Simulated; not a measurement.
Runs of the program on HgS. Symmetry: P-6m2, No. 187, hexagonal system. Conventional cell: a = 3.842 Å, b = 3.842 Å, c = 3.492 Å, α = 90.00°, β = 90.00°, γ = 120.00°. Hg (site symmetry -6m2) is surrounded by 6 S at 2.82 Å. Around S (site symmetry -6m2) lie 6 Hg at 2.82 Å. The cell was built by a generator and needn't be a form met in nature.

```csv
task,level,cell,smearing,points for each segment of the path,gap on the mesh (eV),pressure (GPa)
band structure,PBE,as given,fermi-dirac 0.05 eV,14,none,0.0
relaxation of cell and atoms,PBEsol+D3(BJ),relaxed,fermi-dirac 0.05 eV,-,none,0.0
band structure,RPBE,as given,fermi-dirac 0.05 eV,14,none,2.5
single point,PBE,as given,gaussian 0.011 eV,-,none,0.0
band structure,revPBE,as given,fermi-dirac 0.05 eV,14,none,(a)
```

Alike in all rows: potentials or basis built-in PAW; no spin polarisation; k mesh 8 × 8 × 8; cutoff (eV) 420.

Question: Fill in the values left out.

Answer: (a) 1.8.

Caveats: spin-orbit coupling is left out, which moves the levels of the heavy elements (some runs); the PAW data sets come from PBE, with cores solved anew for the run's functional, which leaves a small shift of forces and pressure (some runs); the plane-wave basis is chosen anew once the cell has moved, so the energies of steps on either side of that aren't comparable (some runs); pairwise dispersion overbinds metals, which lowers pressure and volume (some runs).

A k mesh can miss the band edges, and the runs leave out spin-orbit coupling on Hg.

A gap of «none» marks a metal or a gap under the smearing width.

Wall time of the runs with 2 atoms in the input: PBE single point, 1.3 s; PBE band structure, 3.1 s; RPBE band structure, 3.2 s; revPBE band structure, 3.3 s; PBEsol+D3(BJ) cell relaxation, 7.7 s. They ran on 2 threads of Arm Neoverse V2. Launch command: `dft run input.yaml --threads 2 --pin off --max-ram 5632MiB --backend cpu --events-out ev --progress --plain --runs-dir out`. This isn't a like-for-like benchmark. The hosts were shared, so the times are rough. The program was a development build.
